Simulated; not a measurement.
The calculation used DFT PBE, scalar-relativistic, plane waves, PAW. Cutoff 420 eV, Γ-centred meshes of about 0.25 Å⁻¹ or finer for metals and 0.3 Å⁻¹ for insulators (2π included), Gaussian smearing. No spin polarisation.

Temperature and zero-point effects are left out.

Two relaxed structures of La3YO2:

A.

```
CELL_PARAMETERS angstrom
3.91057 2.25777 3.10501
-3.91057 2.25777 3.10501
0.00000 -4.51554 3.10501
ATOMIC_POSITIONS crystal
La 0.00000 0.00000 0.50000
La 0.50000 0.00000 0.00000
La 0.00000 0.50000 0.00000
Y 0.50000 0.50000 0.50000
O 0.73960 0.73960 0.73960
O 0.26040 0.26040 0.26040
```

B.

```
CELL_PARAMETERS angstrom
4.94490 0.00000 0.00000
0.00000 4.94490 0.00000
0.00000 0.00000 5.48519
ATOMIC_POSITIONS crystal
La 0.50000 0.00000 0.00000
La 0.00000 0.50000 0.00000
La 0.50000 0.50000 0.50000
Y 0.00000 0.00000 0.50000
O 0.50000 0.00000 0.50000
O 0.00000 0.50000 0.50000
```

Question: Which form is favoured at zero pressure, and by what margin per atom?

Answer: They are level within the accuracy (3 meV/atom apart, with A the lower in these runs). A has space group R-3m (No. 166), 27.4 Å³/atom and no gap on its mesh; B has space group P4/mmm (No. 123), 22.4 Å³/atom and no gap. Counting O atoms around La and Y (those within 1.25 times the shortest such distance or 1.15 times the sum of covalent radii, 1.27 where that leaves under three; a slash parts the counts of unlike sites), A has La 2, Y 2 and B has La 2/4, Y 4. In A, La has 2 O at 2.42 Å, 4 Y at 3.84–3.91 Å and 8 La at 3.84–3.91 Å; around Y lie 2 O at 2.23 Å and 12 La at 3.84–3.91 Å; O has 1 Y at 2.23 Å and 3 La at 2.42 Å. In B, La on a site of symmetry mmm has 2 O at 2.74 Å, 8 La at 3.50–3.69 Å and 4 Y at 3.69 Å; around Y lie 4 O at 2.47 Å and 12 La at 3.50–3.69 Å; O is surrounded by 2 La at 2.47 Å, 2 Y at 2.47 Å and 2 La at 2.74 Å; 1 more site not described. Both come from trial cells of a structure search.

The k mesh leaves some 4 meV/atom of noise in the energy of each metallic cell. With atoms moved at random, A and B came back.

Wall-clock times, where recorded: PBE cell relaxation (2 runs, 6 atoms), 18 to 30 s each on one thread; PBE phonon run, 56 s on 3 threads. They ran on AMD EPYC 9R45 (Zen 5). Launch command of the longest: `dft run input.yaml --threads 3 --pin off --max-ram 7680MiB --backend cpu --events-out ev --progress --plain --runs-dir out`. Each time covers all that its run computed. The hosts were shared, and the program was a development build.
